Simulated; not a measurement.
An input:

```yaml
crystal:
  lattice:
    - [2.7691764586, 0.0, 0.0]
    - [-1.3845882293, 2.3981771607, 0.0]
    - [0.0, 0.0, 4.5220651569]
  atoms:
    - { symbol: Si, position: [0.3333333333, 0.6666666667, 0.25] }
    - { symbol: Si, position: [0.6666666667, 0.3333333333, 0.75] }
hamiltonian:
  xc: blyp
  pseudopotentials:
    kind: paw
    paw:
      Si: "pseudopotentials/Si.paw"
basis:
  ecutwfc: 420
  fft_grid_basis: typed
kpoints:
  mp_grid: { grid: [13, 13, 7], shift: [0, 0, 0] }
magnetization:
  spin_polarized: false
scf:
  occupations: { method: fermi_dirac, width: 0.1 }
relax:
  max_steps: 60
  f_tol: 0.01
  cell: {}
```

and its output:

```
Engine: dft, x86_64-unknown-linux-gnu
Pseudopotentials: kind: paw
Pseudopotential: Si, paw, valence charge 4, recommended cutoff 420 eV (normal) 
Functional definition: BLYP
  parameter beta = 0.0042
  parameter a = 0.04918
  parameter b = 0.132
  parameter c = 0.2533
  parameter d = 0.349
  exchange = b88_x(beta = beta)
  correlation = lyp_c(a = a, b = b, c = c, d = d)
Crystal: 2 atoms, lattice volume = 30.031 Å³
Basis set: ecut = 420 eV, 591 PW (Γ), exchange–correlation on 40×40×64 points (8 copies of the dense FFT grid, shifted against one another)
Bands: 8, of which v1, the nominal top of the filled ones, is band 4 counted from 1 (3 counted from 0)
Symmetry: 24 space group operations
Space group: P63/mmc (ITA 194), of the structure as read, at distance tolerance 3.1e-5 Å
k-points: 84 of 1183
Non-local potential: Si, projectors of the file, l = 0: 2, l = 1: 2, l = 2: 2
PAW form: soft (Blöchl's): semilocal exchange-correlation on the pseudo side does not see the compensation charge
PAW frozen core: Si, regenerated for the run's functional, and the local potential with it (the file was generated under x = pbe(κ = 0.804, μ = 0.2195149727645171), c = pbe(β = 0.06672455060314922))
PAW one-centre angular grid: Si, 110 points (default); XC on 64 Gauss nodes
Initial density: superposition of atomic densities (neutral atoms: chi_scale 0, normalization atom), corrected by the library's trained network
Initial wavefunctions: pseudopotential atomic-orbital guess
Functional: x = b88, c = lyp
SCF iter   1: F=—  HF=-1277.018363 eV  |F-HF|=—  |Δ(HF+E_count)|=         —  Δρ=8.49e-3  dr2=2.19e-2  ethr=1.77e-3  ⟨swp⟩=5.0  Hψ=5279  notcnv=0
SCF iter   2: F=—  HF=-1277.014960 eV  |F-HF|=—  |Δ(HF+E_count)|=   3.40e-3  Δρ=5.41e-3  dr2=9.02e-3  ethr=2.73e-4  ⟨swp⟩=1.0  Hψ=1344  notcnv=0
SCF iter   3: F=—  HF=-1277.013303 eV  |F-HF|=—  |Δ(HF+E_count)|=   1.66e-3  Δρ=2.73e-4  dr2=1.47e-5  ethr=1.13e-4  ⟨swp⟩=2.0  Hψ=992  notcnv=0
SCF iter   4: F=—  HF=-1277.013322 eV  |F-HF|=—  |Δ(HF+E_count)|=   1.93e-5  Δρ=3.13e-5  dr2=2.19e-7  ethr=1.84e-7  ⟨swp⟩=2.0  Hψ=996  notcnv=0
iter 5 did not close the SCF: its close was put off for the readings that it lacked (scf_convergence_deferred on its scf_iter line)
...
iter 3 did not close the SCF: its close was put off for the readings that it lacked (scf_convergence_deferred on its scf_iter line)
SCF iter   3: F=-1277.081004 eV  HF=-1277.081004 eV  |F-HF|=1.92e-10  |Δ(HF+E_count)|=  6.62e-10  Δρ=4.05e-7  dr2=5.40e-12  ethr=1.00e-12  ⟨swp⟩=2.7  Hψ=1031  notcnv=0
iter 4 did not close the SCF: its close was put off for the readings that it lacked (scf_convergence_deferred on its scf_iter line)
SCF iter   4: F=-1277.081004 eV  HF=-1277.081004 eV  |F-HF|=4.55e-13  |Δ(HF+E_count)|=  1.99e-10  Δρ=1.11e-8  dr2=6.84e-15  ethr=1.00e-12  ⟨swp⟩=2.7  Hψ=1026  notcnv=0
iter 5 did not close the SCF: its close was put off for the readings that it lacked (scf_convergence_deferred on its scf_iter line)
SCF iter   5: F=-1277.081004 eV  HF=-1277.081004 eV  |F-HF|=2.27e-13  |Δ(HF+E_count)|=    0.00e0  Δρ=1.25e-9  dr2=1.72e-16  ethr=1.00e-12  ⟨swp⟩=1.0  Hψ=672  notcnv=0
iter 6 did not close the SCF: its close was put off for the readings that it lacked (scf_convergence_deferred on its scf_iter line)
SCF iter   6: F=-1277.081004 eV  HF=-1277.081004 eV  |F-HF|=2.27e-13  |Δ(HF+E_count)|=  2.27e-13  Δρ=3.43e-10  dr2=1.70e-17  ethr=1.00e-12  ⟨swp⟩=1.0  Hψ=672  notcnv=0
SCF iter   7: F=-1277.081004 eV  HF=-1277.081004 eV  |F-HF|=1.14e-12  |Δ(HF+E_count)|=  4.55e-13  Δρ=1.67e-10  dr2=3.70e-18  ethr=1.00e-12  ⟨swp⟩=1.0  Hψ=1683  notcnv=0
SCF 13 converged in 7 iterations: F = -1277.081004 eV  dr2 = 3.70e-18
relax step  13: F+E_penalty+E_count = -1277.08100369 eV  Δ(F+E_penalty+E_count) = -8.612e-6 eV  max|allowed force component| = 7.401e-17 eV/Å  Δτ_max = 0.0000 Å  P = +0.014 GPa  Ω = 33.134 Å³  stress off target by 2.17e-2 GPa  SCF on the basis re-selected at this cell (its energy is not comparable with the rows above)  (7 SCF iters)
basis re-selected at this cell: Δ(F+E_penalty+E_count) = -8.612e-6 eV, ΔP = +0.000 GPa vs the last step (what re-selecting the basis moved, of the pressure what is left beyond the Pulay correction that the steps carried, after the strain that the cell walked since its last selection, with what the two solves' SCF thresholds leave and, on support functions, any second-order correction that the steps lacked; it is no measure of the basis error at this ecutwfc). This SCF's stress stands 2.17e-2 GPa from its target on what of the cell is left free (relax.cell.stress_tol is 5.00e-2 GPa) and its largest allowed force component is 7.40e-17 eV/Å (relax.f_tol is 1.00e-2 eV/Å): within both
SCF converged after 7 iterations
Free energy (F): -1277.081004 eV
Harris-Foulkes:  -1277.081004 eV  (|F-HF|=1.14e-12)
Internal energy: -1277.051063 eV  (E = F + TS)
E sigma→0 (E₀):  -1277.066033 eV
Entropy (-TS):   -0.029941 eV (-14.970 meV/atom)
Fermi energy:    9.380151 eV
--- Per-component energies (eV) ---
  E_band       = 32.860841
  E_kinetic    = 78.470371
  E_local      = -9.782068  (includes V_loc(G=0)·N_el)
  E_nonlocal   = 53.645724
  E_hartree    = 2.238865
  E_xc         = -107.772054
  E_vxc        = -89.760530  (∫ρ·V_xc dr)
  E_paw        = -1033.721801  (= ΣΔE_a)
  E_vpaw       = -4.190402  (= ΣTr[D̂ρ^β])
  E_aug_tail   = 0.000015  (compensation charges beyond the density's cutoff)
  E_ewald      = -260.159012
  E_core_change = 0.028896  (= ΣΔE_core)
  E_smearing   = -0.029941  (= −TS)
  E_closure    = -0.000000  (closes the sum)
  Σ components = -1277.081004   (vs F -1277.081004, Δ=0.00e0)
--- Forces (eV/Å), atoms counted from 1 ---
  atom   1  Si    -0.00000000    -0.00000000     0.00000000
  atom   2  Si     0.00000000     0.00000000     0.00000000
  max |Σ_I F_I| component: 1.85e-17 eV/Å
--- Stress (GPa, compression-positive) ---
        0.010487       0.000000       0.000000
        0.000000       0.010487       0.000000
        0.000000       0.000000       0.021656
  P = ⅓ Tr σ = 0.0142 GPa (0.142 kbar)
--- Relaxed structure (11 steps of the walk, 11 accepted, 2 SCFs on fresh bases) ---
  F+E_penalty+E_count = -1277.08100369 eV   max|allowed force component| = 7.401e-17 eV/Å   (the final SCF, on the basis selected at the relaxed cell)
  cell:  # Å, volume = 33.1342 Å³
    - [2.728216906523636, 0.0, 0.0]
    - [-1.364108453261818, 2.362705148083664, 0.0]
    - [0.0, 0.0, 5.140296093690857]
  atoms:
    - { symbol: Si, position: [0.3333333333333333, 0.6666666666666666, 0.25] }
    - { symbol: Si, position: [0.6666666666666666, 0.3333333333333333, 0.7499999999999999] }
```

Run time: the BLYP relaxation behind this (2 atoms in its input) took 8.8 s on 2 threads of Intel Xeon Platinum 8488C (Sapphire Rapids). The host was shared, and the program was a development build.
